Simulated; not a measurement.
Below is a relaxed structure of ZnPbO2. The cell was found from a structure generator's guess, not taken from experiment.

Level of theory: DFT PBE, scalar-relativistic, plane waves, PAW. Cutoff 420 eV, Γ-centred mesh, Gaussian smearing, no spin polarisation.

```
CELL_PARAMETERS angstrom
3.21923 0.00000 0.00000
-1.60961 2.78793 0.00000
0.00000 0.00000 6.69825
ATOMIC_POSITIONS crystal
Zn 0.33333 0.66667 0.50000
Pb 0.00000 0.00000 0.00000
O 0.00000 0.00000 0.33115
O 0.00000 0.00000 0.66885
```

Energies over the elements count from the elements' standard structures at the same level (O₂ as a molecule), with no fitted energy shifts.

Question: Find its symmetry and describe it.

Answer: P-6m2 (No. 187). Conventional cell: a = 3.219 Å, c = 6.698 Å. Around Zn lie 6 O at 2.18 Å; Pb has 2 O at 2.22 Å; around O lie 3 Zn at 2.18 Å, 1 Pb at 2.22 Å and 1 O at 2.26 Å.

Question: What is its formation energy per atom?

Answer: −0.64 eV/atom. Whether it is stable depends on the other phases of the system, which aren't compared here.

Question: Is it a metal?

Answer: Yes, bands cross the Fermi level on the 18×18×8 mesh.

The last run used an 18×18×8 mesh (in the run's order of axes) for its 4-atom cell and Gaussian smearing of 0.10 eV. These runs have no spin–orbit coupling, which can matter for Pb. The zero gap may come from the functional, which often closes small gaps. A structure relaxed within its symmetry needn't be a true minimum.

Wall times with 4 atoms in the input, where recorded: PBE single point, 1.9 s; PBE cell relaxation, 98 s. They ran on one thread of Intel Xeon 6975P-C (Granite Rapids). Launch command: `dft run input.yaml --threads 1 --pin off --max-ram 2048MiB --backend cpu --events-out ev --progress --plain --runs-dir out`. Each time covers all that its run computed. The hosts were shared with other jobs. The program was a development build.
